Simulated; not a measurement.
Structure: SiGeO4 on the sites of monoclinic HfO2 (relaxed group P2/c), at its r2SCAN minimum. Space group P2/c (No. 13), monoclinic; a = 4.198 Å, b = 5.180 Å, c = 4.619 Å, β = 91.2° in the conventional setting, 8.37 Å³ an atom. Si is surrounded by 6 O at 1.76–1.82 Å; Ge is surrounded by 6 O at 1.86–1.95 Å; O is surrounded by 1 Si at 1.76 Å and 2 Ge at 1.86–1.95 Å; O is surrounded by 2 Si at 1.78–1.82 Å and 1 Ge at 1.87 Å.

```
CELL_PARAMETERS angstrom
4.60362 -0.04708 0.36921
-0.04841 4.19743 -0.00606
-0.41405 0.00268 5.16298
ATOMIC_POSITIONS crystal
Si 0.25000 0.50000 0.64892
Ge 0.75000 0.00000 0.83774
Si 0.75000 0.50000 0.35108
Ge 0.25000 0.00000 0.16226
O 0.41026 0.75946 0.87696
O 0.57075 0.27766 0.60863
O 0.58974 0.24054 0.12304
O 0.42925 0.72234 0.39137
O 0.07075 0.27766 0.39137
O 0.91026 0.75946 0.12304
O 0.92925 0.72234 0.60863
O 0.08974 0.24054 0.87696
```

4 runs of the program on this cell differ in the functional (and in the settings that go with it). Levels are in eV from each run's valence top; v1 is the last filled band, c1 the first empty one.

Run A, mean stress -1.7 GPa (compression positive):

| point | v2 | v1 | c1 | c2 |
| --- | --- | --- | --- | --- |
| Γ | -0.31 | 0.00 | 5.47 | 7.97 |
| Z | -0.21 | -0.17 | 7.46 | 7.58 |
| D | -0.52 | -0.52 | 8.18 | 8.18 |
| B | -0.39 | -0.39 | 7.67 | 7.67 |
| A | -0.58 | -0.58 | 7.25 | 7.25 |
| E | -0.74 | -0.74 | 7.71 | 7.71 |

Run B, mean stress +10.5 GPa (compression positive):

| point | v2 | v1 | c1 | c2 |
| --- | --- | --- | --- | --- |
| Γ | -0.26 | 0.00 | 3.51 | 5.88 |
| Z | -0.19 | -0.13 | 5.40 | 5.49 |
| D | -0.45 | -0.45 | 6.03 | 6.03 |
| B | -0.33 | -0.33 | 5.58 | 5.58 |
| A | -0.48 | -0.48 | 5.19 | 5.19 |
| E | -0.62 | -0.62 | 5.61 | 5.61 |

Run C, mean stress -1.8 GPa (compression positive):

| point | v2 | v1 | c1 | c2 |
| --- | --- | --- | --- | --- |
| Γ | -0.31 | 0.00 | 6.22 | 8.75 |
| Z | -0.21 | -0.18 | 8.23 | 8.35 |
| D | -0.53 | -0.53 | 8.96 | 8.96 |
| B | -0.39 | -0.39 | 8.44 | 8.44 |
| A | -0.58 | -0.58 | 8.02 | 8.02 |
| E | -0.74 | -0.74 | 8.49 | 8.49 |

Run D, mean stress 0.0 GPa (compression positive):

| point | v2 | v1 | c1 | c2 |
| --- | --- | --- | --- | --- |
| Γ | -0.27 | 0.00 | 4.28 | 6.67 |
| Z | -0.20 | -0.13 | 6.18 | 6.28 |
| D | -0.47 | -0.47 | 6.82 | 6.82 |
| B | -0.35 | -0.35 | 6.36 | 6.36 |
| A | -0.51 | -0.51 | 5.96 | 5.96 |
| E | -0.65 | -0.65 | 6.39 | 6.39 |

Task: Match the runs to PBE, r2SCAN, HSE06, PBE0.

Result: A is HSE06, B is PBE, C is PBE0, D is r2SCAN. In order of the gap: PBE 3.51, r2SCAN 4.28, HSE06 5.47, PBE0 6.22 eV. The stress vanishes for r2SCAN, which relaxed the cell.

The calculation is spin-unpolarised, and the structure need not be a phase that has been made.

Spin-orbit coupling is left out.

The program warns that its thresholds are loose for a hybrid's stress.

The meshes of the hybrids are coarse, so their gaps aren't converged to the digits shown.

Wall time of the runs with 12 atoms in the input: r2SCAN single point, 9.6 s; PBE band structure, 10 s; r2SCAN relaxation, 16 s; PBE relaxation, 37 s; HSE06 single point, 71 s; PBE0 single point, 73 s. They ran on one NVIDIA H100 GPU, with 2 threads of AMD EPYC 7R13 (Zen 3). Each time covers all that its run computed. The hosts were shared with other jobs. The program was a development build.
